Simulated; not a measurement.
Elements on the sites of an ideal fcc lattice, at a guessed lattice constant:

```
CELL_PARAMETERS angstrom
-6.51142 4.34095 2.17047
6.51142 4.34095 -2.17047
-2.17047 -4.34095 -6.51142
ATOMIC_POSITIONS crystal
In 0.55000 0.85000 0.90000
In 0.80000 0.60000 0.40000
Au 0.05000 0.35000 0.90000
Au 0.10000 0.70000 0.80000
Au 0.15000 0.05000 0.70000
Au 0.20000 0.40000 0.60000
Au 0.25000 0.75000 0.50000
Au 0.60000 0.20000 0.80000
Au 0.70000 0.90000 0.60000
Au 0.30000 0.10000 0.40000
Au 0.35000 0.45000 0.30000
Au 0.40000 0.80000 0.20000
Au 0.00000 0.00000 0.00000
Au 0.75000 0.25000 0.50000
Au 0.45000 0.15000 0.10000
Au 0.50000 0.50000 0.00000
Au 0.90000 0.30000 0.20000
Au 0.95000 0.65000 0.10000
Bi 0.65000 0.55000 0.70000
Bi 0.85000 0.95000 0.30000
```

Cell and atoms were relaxed without symmetry on coarser meshes and computed once more. Level of theory: DFT PBEsol, scalar-relativistic, plane waves, PAW.

Settings: cutoff 420 eV, Γ-centred mesh 5×5×5 on the computed 20-atom cell, Gaussian smearing of 0.10 eV; no spin polarisation.

The relaxation ran on 2×2×2 (shifted) k points with a smearing of 0.1 eV, from sites shaken by 0.02 Å.

**Question.** What does the relaxation give?

**Answer.** A volume of 19.19 Å³/atom and no gap on the mesh. It lies 0.00 eV/atom below the elements' standard states (static lattices, no corrections for gases). The atoms leave their sites by 0.55 Å (root mean square) and 1.01 Å at most, and the cell stretches by up to 9.4 % at fixed volume, so the lattice hasn't survived.

```
CELL_PARAMETERS angstrom
-5.83400 4.29907 2.56092
6.16111 4.59161 -2.16470
-1.97045 -4.82428 -6.70970
ATOMIC_POSITIONS crystal
In 0.56086 0.92135 0.91225
In 0.81912 0.58301 0.40310
Au 0.01192 0.33805 0.89624
Au 0.07069 0.70072 0.88351
Au 0.15143 0.97440 0.72708
Au 0.19824 0.49925 0.66657
Au 0.27177 0.74474 0.48956
Au 0.55045 0.18634 0.74368
Au 0.71564 0.91113 0.58102
Au 0.28439 0.97513 0.30440
Au 0.36534 0.47875 0.27270
Au 0.49304 0.79859 0.17187
Au 0.99804 0.02205 0.99642
Au 0.74420 0.26645 0.52030
Au 0.46731 0.17040 0.13385
Au 0.42141 0.41208 0.94950
Au 0.93248 0.31552 0.20762
Au 0.87906 0.59711 0.09490
Bi 0.59237 0.53980 0.67108
Bi 0.97646 0.04561 0.38427
```

The final mesh leaves forces up to 0.30 eV/Å and stresses up to 0.5 GPa: the relaxation ran on a coarser mesh, so the cell's shape, its bonds and its energy belong partly to that mesh.

Spin-orbit coupling is left out, which matters for the bands of heavy elements.

Cost: 2 runs of about 29 core-minutes in all (earlier runs that led there not counted), on Intel Xeon Platinum 8175M (Skylake/Cascade Lake) (shared hosts).